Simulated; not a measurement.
The elements of this relaxed trial crystal are hidden behind letters.

```
lattice vectors (Å)
   3.0765    0.0000    0.0000
   0.0000    4.2748    0.0000
   0.0000    0.0000    6.0594
fractional positions
X 0.0000 0.5000 0.6321
X 0.0000 0.5000 0.1074
X 0.5000 0.0000 0.3679
X 0.5000 0.0000 0.8926
Z 0.5000 0.5000 0.8627
Z 0.0000 0.0000 0.1373
```

Level of theory: DFT PBE, scalar-relativistic, plane waves, PAW. The final run on the 6-atom cell used 420 eV, a Γ-centred 12×10×6 mesh, 0.10 eV smearing and no spin polarisation.

- Space group: Pmmn (No. 59)
- Conventional cell: a = 3.076 Å, b = 4.275 Å, c = 6.059 Å
- Volume per atom: 13.28 Å³
- Density: 4.49 g/cm³
- Energy over the elements: −0.62 eV/atom
- Gap on the 12×10×6 mesh of the 6-atom cell: 0 eV (a metal)

Energies are uncorrected and count from the elements' standard states at the same level.

Question: X is a d-block element of period 4 and Z is a p-block element of period 2. Which elements are they?

Answer: X = Ti, Z = C, so the formula is Ti2C. Density times volume gives a mean mass of 4.49 × 13.28/1.6605 = 35.9 u per atom, and this set has 35.9 u. Among the elements that the hints allow, noble gases aside, only these give it. Ti on its first site is surrounded by 2 C at 2.08 Å, 1 Ti at 2.88 Å and 11 Ti at 3.07–3.18 Å; Ti on its second site is surrounded by 4 C at 2.14–2.15 Å and 12 Ti at 2.88–3.18 Å; C has 6 Ti at 2.08–2.15 Å.

This cell was reached by moving the atoms of another relaxed cell at random and relaxing again, last within the group found; it had no such test of its own.

Wall time of the runs with 6 atoms in the input, where recorded: PBE single point, 12 s; PBE cell relaxation (2 runs), 2.2 to 2.7 min each. They ran on one thread of Arm Neoverse V1. Launch command: `dft run input.yaml --threads 1 --pin off --max-ram 2048MiB --backend cpu --events-out ev --progress --plain --runs-dir out`. The times give a sense of scale, and aren't a controlled comparison. The hosts were shared with other jobs. The program was a development build.
